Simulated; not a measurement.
ZnIn2O4: balancing the decomposition

All numbers below come from DFT PBE, scalar-relativistic, plane waves, PAW. All cells share a 420 eV cutoff and Γ-centred k meshes spaced about 0.3 Å⁻¹ or finer (0.25 for metals, 2π included). No spin polarisation.

Energies over the elements count from the elements' standard structures at the same level (O₂ as a molecule), with no fitted energy shifts.

Temperature and zero-point effects are left out.

A trial structure of ZnIn2O4 (reached from: a cell proposed by chemical analogy; relaxed: space group Fd-3m (No. 227), a = 9.043 Å) has a formation energy of -1.488 eV/atom. At its composition the lowest mixture among the elements and 11 reference phases computed alike (others may be missing) consists of these:

```
       phase             source  ΔE_f (eV/atom)
In2O3 (Ia-3)  Materials Project          -1.556
ZnO (P6_3mc)                COD          -1.424
```

Q: Write the balanced decomposition and find its energy per atom, per formula unit and per mole of formula units.

A: Balancing Zn, In and O gives ZnIn2O4 → In2O3 + ZnO. The left side holds 7 atoms, and the products take 5/7 (In2O3) and 2/7 (ZnO) of them. The mixture therefore lies at 5/7 × (-1.556) + 2/7 × (-1.424) = -1.518 eV/atom. The reaction energy is -1.518 − (-1.488) = -0.030 eV/atom. Times 7 atoms that is -0.210 eV per ZnIn2O4, and times 96.485 it is -20 kJ per mole of ZnIn2O4. Decomposition is downhill, so the trial structure is unstable against this mixture.

The spinel-type cell lies only 0.030 eV/atom above In2O3 and ZnO, a small difference between large formation energies. This is plausible because the reaction is not a redox process: Zn(II), In(III) and oxide persist on both sides, and mainly the packing and local environments change. The remaining penalty probably reflects size mismatch. In(III) is large for the octahedral sites of a spinel whose tetrahedral sites hold the much smaller Zn(II), whereas the separate oxides let each cation adopt more suitable metal-oxygen distances.

The formation energies of both binary oxides are less negative than experiment, as is usual for uncorrected PBE, largely because of its poor description of the O₂ reference. That reference cancels exactly in the decomposition, so the reaction energy is more trustworthy than the individual formation energies. The result fits the known preference of the ZnO-In2O3 system for layered homologous compounds over a simple spinel, but it doesn't exclude a lower-energy cation arrangement or another polymorph at the same composition.
